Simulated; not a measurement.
This is a relaxation of cell and atoms with the program on AlGaN2, ordered on the wurtzite lattice (Cm) with 8 atoms a cell; the level of theory is PBE. The start is a rough guess from atomic radii.

```yaml
crystal:
  lattice:
    - [5.4492467396, -1.4740212775, 0.0]
    - [5.4492467396, 1.4740212775, 0.0]
    - [-2.3923365894, 0.0, 4.511052024]
  atoms:
    - { symbol: Al, position: [1.0, 1.0, 0.3333333333] }
    - { symbol: Al, position: [0.25, 0.25, 0.9166666667] }
    - { symbol: "N", position: [0.8125, 0.8125, 0.1458333333] }
    - { symbol: "N", position: [0.0625, 0.0625, 0.7291666667] }
    - { symbol: Ga, position: [0.5, 0.5, 0.8333333333] }
    - { symbol: Ga, position: [0.75, 0.75, 0.4166666667] }
    - { symbol: "N", position: [0.3125, 0.3125, 0.6458333333] }
    - { symbol: "N", position: [0.5625, 0.5625, 0.2291666667] }
kpoints:
  mp_grid: { grid: [8, 8, 6] }
hamiltonian:
  xc: pbe
scf:
  occupations: { method: fermi_dirac, width: 0.02 }
relax:
  f_tol: 0.005
  cell: {}
```

The trajectory has 10 recorded frames, each with fractional positions and then forces in eV/Å along x, y and z. Some frames, the last among them, repeat a geometry solved again on a basis re-selected at its cell; pressure is positive in compression.

Step 1: energy 0.0 meV/atom from step 1, largest force component 1.832 eV/Å, pressure +61.02 GPa; a = 5.645 Å, b = 5.645 Å, c = 5.106 Å, α = 116.89°, β = 116.89°, γ = 30.27°
```
Al 0.0000 0.0000 0.3333     0.169   0.000   0.093
Al 0.2500 0.2500 0.9167     0.229   0.000   0.133
N  0.8125 0.8125 0.1458     1.059   0.000  -1.170
N  0.0625 0.0625 0.7292     1.575   0.000  -0.876
Ga 0.5000 0.5000 0.8333     0.090   0.000   0.024
Ga 0.7500 0.7500 0.4167     0.010   0.000   0.031
N  0.3125 0.3125 0.6458    -1.300   0.000   1.020
N  0.5625 0.5625 0.2292    -1.832   0.000   0.746
```

Step 2: energy -263.0 meV/atom from step 1, largest force component 0.750 eV/Å, pressure +24.90 GPa; a = 5.825 Å, b = 5.825 Å, c = 5.287 Å, α = 116.95°, β = 116.95°, γ = 30.42°
```
Al 0.9997 0.9997 0.3336     0.129   0.000   0.089
Al 0.2515 0.2515 0.9188     0.101   0.000   0.071
N  0.8128 0.8128 0.1428     0.311   0.000  -0.440
N  0.0646 0.0646 0.7271     0.525   0.000  -0.341
Ga 0.5009 0.5009 0.8334     0.088   0.000   0.001
Ga 0.7492 0.7492 0.4156     0.099   0.000   0.039
N  0.3116 0.3116 0.6481    -0.503   0.000   0.345
N  0.5597 0.5597 0.2305    -0.750   0.000   0.236
```

Step 3: energy -335.3 meV/atom from step 1, largest force component 0.185 eV/Å, pressure +5.09 GPa; a = 5.973 Å, b = 5.973 Å, c = 5.430 Å, α = 117.08°, β = 117.08°, γ = 30.45°
```
Al 0.9998 0.9998 0.3341     0.080   0.000   0.028
Al 0.2524 0.2524 0.9201     0.043   0.000  -0.019
N  0.8128 0.8128 0.1411     0.063   0.000  -0.116
N  0.0658 0.0658 0.7257     0.104   0.000  -0.091
Ga 0.5016 0.5016 0.8333     0.000   0.000   0.010
Ga 0.7489 0.7489 0.4150     0.023   0.000   0.072
N  0.3109 0.3109 0.6496    -0.128   0.000   0.069
N  0.5578 0.5578 0.2311    -0.185   0.000   0.047
```

Task: How does the relaxation go on, and where does it end?

Result:
Step 4: energy -338.8 meV/atom from step 1, largest force component 0.045 eV/Å, pressure +0.60 GPa; a = 6.013 Å, b = 6.013 Å, c = 5.466 Å, α = 117.05°, β = 117.05°, γ = 30.46°
```
Al 0.9999 0.9999 0.3341     0.030   0.000   0.008
Al 0.2525 0.2525 0.9202     0.013   0.000  -0.009
N  0.8128 0.8128 0.1405     0.010   0.000  -0.036
N  0.0660 0.0660 0.7251     0.014   0.000  -0.023
Ga 0.5016 0.5016 0.8333     0.000   0.000   0.010
Ga 0.7490 0.7490 0.4154     0.010   0.000   0.036
N  0.3107 0.3107 0.6501    -0.031   0.000   0.006
N  0.5573 0.5573 0.2314    -0.045   0.000   0.007
```

Step 5: energy -338.8 meV/atom from step 1, largest force component 0.011 eV/Å, pressure +0.02 GPa; a = 6.018 Å, b = 6.018 Å, c = 5.471 Å, α = 117.04°, β = 117.04°, γ = 30.46°
```
Al 0.0000 0.0000 0.3342    -0.003   0.000  -0.004
Al 0.2525 0.2525 0.9200    -0.006   0.000   0.001
N  0.8128 0.8128 0.1399    -0.005   0.000   0.011
N  0.0660 0.0660 0.7248    -0.007   0.000   0.008
Ga 0.5017 0.5017 0.8335     0.001   0.000   0.001
Ga 0.7492 0.7492 0.4157    -0.001   0.000  -0.006
N  0.3107 0.3107 0.6502     0.008   0.000  -0.005
N  0.5572 0.5572 0.2316     0.011   0.000  -0.006
```

Step 6: energy -338.8 meV/atom from step 1, largest force component 0.001 eV/Å, pressure 0.00 GPa; a = 6.019 Å, b = 6.019 Å, c = 5.471 Å, α = 117.03°, β = 117.03°, γ = 30.46°
```
Al 0.0000 0.0000 0.3341     0.000   0.000   0.000
Al 0.2525 0.2525 0.9200     0.000   0.000   0.000
N  0.8128 0.8128 0.1400    -0.001   0.000   0.000
N  0.0660 0.0660 0.7249     0.000   0.000   0.000
Ga 0.5017 0.5017 0.8335     0.000   0.000   0.000
Ga 0.7492 0.7492 0.4157     0.000   0.000   0.000
N  0.3107 0.3107 0.6502     0.000   0.000   0.000
N  0.5573 0.5573 0.2315     0.000   0.000   0.000
```

Step 7: energy -356.4 meV/atom from step 1, largest force component 0.003 eV/Å, pressure +2.04 GPa; a = 6.019 Å, b = 6.019 Å, c = 5.471 Å, α = 117.03°, β = 117.03°, γ = 30.46°
```
Al 0.0000 0.0000 0.3341    -0.002   0.000  -0.001
Al 0.2525 0.2525 0.9200    -0.003   0.000   0.000
N  0.8128 0.8128 0.1400     0.000   0.000   0.003
N  0.0660 0.0660 0.7249     0.001   0.000   0.002
Ga 0.5017 0.5017 0.8335     0.000   0.000   0.000
Ga 0.7492 0.7492 0.4157     0.000   0.000  -0.002
N  0.3107 0.3107 0.6502     0.002   0.000  -0.001
N  0.5573 0.5573 0.2315     0.003   0.000  -0.001
```

Step 8: energy -356.8 meV/atom from step 1, largest force component 0.004 eV/Å, pressure +0.15 GPa; a = 6.038 Å, b = 6.038 Å, c = 5.489 Å, α = 117.04°, β = 117.04°, γ = 30.47°
```
Al 0.0000 0.0000 0.3341    -0.002   0.000  -0.002
Al 0.2525 0.2525 0.9199    -0.003   0.000   0.001
N  0.8128 0.8128 0.1400     0.004   0.000  -0.001
N  0.0659 0.0659 0.7249     0.000   0.000  -0.001
Ga 0.5017 0.5017 0.8336     0.000   0.000   0.000
Ga 0.7492 0.7492 0.4158    -0.002   0.000  -0.004
N  0.3107 0.3107 0.6501     0.001   0.000   0.004
N  0.5573 0.5573 0.2316     0.002   0.000   0.002
```

Step 9: energy -356.8 meV/atom from step 1, largest force component 0.001 eV/Å, pressure 0.00 GPa; a = 6.039 Å, b = 6.039 Å, c = 5.491 Å, α = 117.04°, β = 117.04°, γ = 30.47°
```
Al 0.0000 0.0000 0.3341     0.001   0.000   0.000
Al 0.2524 0.2524 0.9200     0.001   0.000  -0.001
N  0.8128 0.8128 0.1400    -0.001   0.000   0.000
N  0.0659 0.0659 0.7248     0.001   0.000   0.001
Ga 0.5017 0.5017 0.8336    -0.001   0.000   0.000
Ga 0.7492 0.7492 0.4158     0.000   0.000   0.001
N  0.3107 0.3107 0.6502     0.000   0.000   0.000
N  0.5573 0.5573 0.2316     0.000   0.000   0.000
```

Step 10: energy -357.2 meV/atom from step 1, largest force component 0.001 eV/Å, pressure +0.01 GPa; a = 6.039 Å, b = 6.039 Å, c = 5.491 Å, α = 117.04°, β = 117.04°, γ = 30.47°
```
Al 0.0000 0.0000 0.3341     0.001   0.000   0.000
Al 0.2524 0.2524 0.9200     0.001   0.000  -0.001
N  0.8128 0.8128 0.1400    -0.001   0.000   0.000
N  0.0659 0.0659 0.7248     0.001   0.000   0.001
Ga 0.5017 0.5017 0.8336    -0.001   0.000   0.000
Ga 0.7492 0.7492 0.4158     0.000   0.000   0.001
N  0.3107 0.3107 0.6502     0.000   0.000   0.000
N  0.5573 0.5573 0.2316     0.000   0.000   0.000
```

In 8 steps the volume changed by +23.6 %; between the first SCF and the last, each on a basis chosen for its cell, the energy fell by 357 meV an atom. At the end: space group Cm (No. 8), monoclinic; conventional cell a = 11.654 Å, b = 3.174 Å, c = 5.491 Å, β = 118.1°, 11.20 Å³ an atom. Al has 4 N at 1.91–1.92 Å; Al has 4 N at 1.90–1.92 Å; N has 3 Al at 1.92 Å and 1 Ga at 1.97 Å; N has 2 Al at 1.91–1.92 Å and 2 Ga at 1.96 Å; Ga has 4 N at 1.96–1.97 Å; Ga has 4 N at 1.95–1.97 Å; N has 1 Al at 1.90 Å and 3 Ga at 1.95–1.96 Å; N has 2 Al at 1.91 Å and 2 Ga at 1.97 Å.

Run as `dft run input.yaml --threads 4 --pin off --max-ram 6451MiB --backend cpu --events-out ev --progress --plain --runs-dir out`. It took 66 s on 4 threads of Arm Neoverse V1, on a shared host, load about 0.4 per core; peak host memory 0.6 GiB.

Spin-unpolarised throughout. Whether this structure exists isn't addressed.
